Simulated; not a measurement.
Li started on a Si site in α-quartz SiO2, 72 atoms, charge 0

All numbers come from an electronic-structure code (PAW, plane waves, no spin–orbit coupling) at the single k point (¼, ¼, ¼) without its symmetry partners. The atoms were relaxed with PBEsol in a fixed cell; other functionals are single points on those atoms unless said otherwise. The valence top and gap of the host come from its small cell on a dense mesh, with the band extrema sought between the mesh points, lined up by the mean potential, PBEsol gap 5.72 eV, HSE06 gap 7.67 eV.

Cell: a = 9.902 Å, b = 9.902 Å, c = 10.886 Å, α = 90.00°, β = 90.00°, γ = 120.00°.

Nearest atoms after relaxation, from the placed atom (for vacancies from the middle of the vacant sites): O at 1.80 Å, O at 1.80 Å, O at 1.82 Å, O at 1.82 Å, Si at 3.15 Å, Si at 3.15 Å, Si at 3.21 Å, Si at 3.21 Å.

Chemical potentials μ are those of reference phases of the elements at zero temperature by the same functional (the usual solids, diamond for C, grey Sn, and the molecules H2, N2, O2, F2, Cl2, Br2 and S8).

```
functional  E(defect) − E(host) − Σ nμ + q·E_VBM (eV)  monopole (eV)  alignment (eV)  formation energy at E_F = VBM (eV)  moment (μB)                            wall time, shared host
    PBEsol                                      10.90           0.00            0.00                               10.90          3.0  2.5 min on 7 threads of Neoverse-V2 (relaxation)
```

Estimate the formation energy and moment that HSE06 gives on these atoms.

11.69 eV at E_F = VBM, moment 3.0 μB.

HSE06 one-electron levels near the gap (the ten most localised at most), from the host's valence top:

```tsv
level (eV)	spin	filling	atoms sharing it	element of the atom with most weight
-0.20	up	1.00	28.4	spread
-0.16	down	1.00	26.6	spread
0.02	up	1.00	16.4	O
0.05	up	1.00	14.1	O
0.30	down	1.00	5.0	O
0.39	down	1.00	4.3	O
1.72	down	1.00	4.2	O
2.49	down	0.00	3.2	O
2.53	down	0.00	4.2	O
2.96	down	0.00	2.9	O
```

PBEsol tends to spread a hole over several anions where a hybrid would trap it on one, and single points on PBEsol atoms lack that distortion.

All elements are taken at their own reference at once; growth conditions shift these energies, within the limits that competing phases set.

One k point and a cell of this size can leave errors of several tenths of an eV in such numbers.
